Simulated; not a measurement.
**Structures of BeBi3: which is lowest?**

Plane-wave DFT with scalar-relativistic PAW potentials, cutoff 420 eV, Γ-centred meshes chosen by cell and gap, Gaussian smearing with energies taken to zero width. Every cell was relaxed (cell and atoms) in a run of its own, within the symmetry of its start. Functional: PBE.

Relaxed structures (starts from databases or built by putting these elements on another compound's sites):
A. P6_3/mmc, 8 atoms in the computed cell, a = 8.757 Å, c = 3.812 Å; sites (symmetry × multiplicity) Be -6m2 × 2, Bi mm2 × 6; start: built
B. P6_3/mmc, 8 atoms in the computed cell, a = 5.378 Å, c = 8.812 Å; sites (symmetry × multiplicity) Be -6m2 × 2, Bi -6m2 × 2 + 3m. × 4; start: built
C. Pm-3m, 4 atoms in the computed cell, a = 4.807 Å; sites (symmetry × multiplicity) Be m-3m × 1, Bi 4/mm.m × 3; start: built

Task: Rank them by energy. Could pressure change the order?

Result:
| structure | group | E − E(lowest) (meV/atom) | V (Å³/atom) | gap on mesh (eV) |
| --- | --- | --- | --- | --- |
| A | P6_3/mmc | 0.0 | 31.65 | 0.00 |
| B | P6_3/mmc | 156 | 27.59 | 0.00 |
| C | Pm-3m | 303 | 27.76 | 0.00 |

A is lowest, 156 meV/atom under B. B is denser by 4.06 Å³/atom, so pressure favours it: ΔE/ΔV, with ΔE in eV and 1 eV/Å³ = 160.2 GPa, gives about 6 GPa for equal enthalpy if both cells were rigid, a rough figure since the two compress differently. Other structures may lie lower than all of these, and vibrations aren't counted.

Spin-orbit coupling is left out, which matters for the bands of heavy elements. For Tl, Pb and Bi spin-orbit coupling shifts energies too.

Time and hardware: 3 timed runs behind this (PBE cell relaxation; inputs of 4 to 8 atoms) took 35 s to 5.6 min of wall time each, on one thread of Arm Neoverse V1 or Intel Xeon Platinum 8488C (Sapphire Rapids). Launch command: `dft run input.yaml --threads 1 --pin off --max-ram 2560MiB --backend cpu --events-out ev --progress --plain --runs-dir out`. The hosts were shared with other jobs. The program was a development build.
